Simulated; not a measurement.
This VSe structure is the end of a relaxation. The cell was found from a structure generator's guess, not taken from experiment.

Level of theory: DFT PBE, scalar-relativistic, plane waves, PAW. Cutoff 420 eV, Γ-centred mesh, Gaussian smearing, collinear spin.

```cif
data_structure
_symmetry_space_group_name_H-M 'P 1'
_symmetry_Int_Tables_number 1
_cell_length_a 4.0296
_cell_length_b 4.0296
_cell_length_c 4.0296
_cell_angle_alpha 60.000
_cell_angle_beta 60.000
_cell_angle_gamma 60.000
_cell_volume 46.27
loop_
_atom_site_label
_atom_site_type_symbol
_atom_site_fract_x
_atom_site_fract_y
_atom_site_fract_z
_atom_site_occupancy
V1 V 0.75000 0.75000 0.75000 1
Se1 Se 0.00000 0.00000 0.00000 1
```

Formation energies are uncorrected and refer to the elements' standard structures at the same level.

Q: What space group does it have?

A: F-43m (No. 216), the zinc blende type. Conventional cell: a = 5.699 Å. V has 4 Se at 2.47 Å; Se has 4 V at 2.47 Å.

Q: How far does it lie from the elements in energy?

A: −0.29 eV/atom. Whether it is stable depends on the other phases of the system, which aren't compared here.

Q: Is it a metal?

A: Yes, bands cross the Fermi level on the 16×16×16 mesh.

Q: Which magnetic moments does it keep?

A: 1.25 μB per atom net, the space between the atoms included; by site: V 2.0 μB.

Q: From what recipe could a structure generator have reached it?

A: One such recipe: ordered vacancies on the cation sites of antifluorite (F-43m, No. 216). Other recipes can lead to the same cell.

The last run used collinear spin, a 16×16×16 mesh for its 2-atom cell and Gaussian smearing of 0.10 eV. No Hubbard U is applied to the 3d shell of V. The reference form of Se is held partly by dispersion forces, which this level lacks. The magnetic state reached may not be the lowest. A structure relaxed within its symmetry needn't be a true minimum.

Wall times with 2 atoms in the input, where recorded: PBE single point, 6.2 s; PBE cell relaxation (2 runs), 18 s to 1.9 min each. They ran on one thread of AMD EPYC 7R43 (Zen 3). Launch command: `dft run input.yaml --threads 1 --pin off --max-ram 2048MiB --backend cpu --events-out ev --progress --plain --runs-dir out`. Each time covers all that its run computed. The hosts were shared with other jobs. The program was a development build.
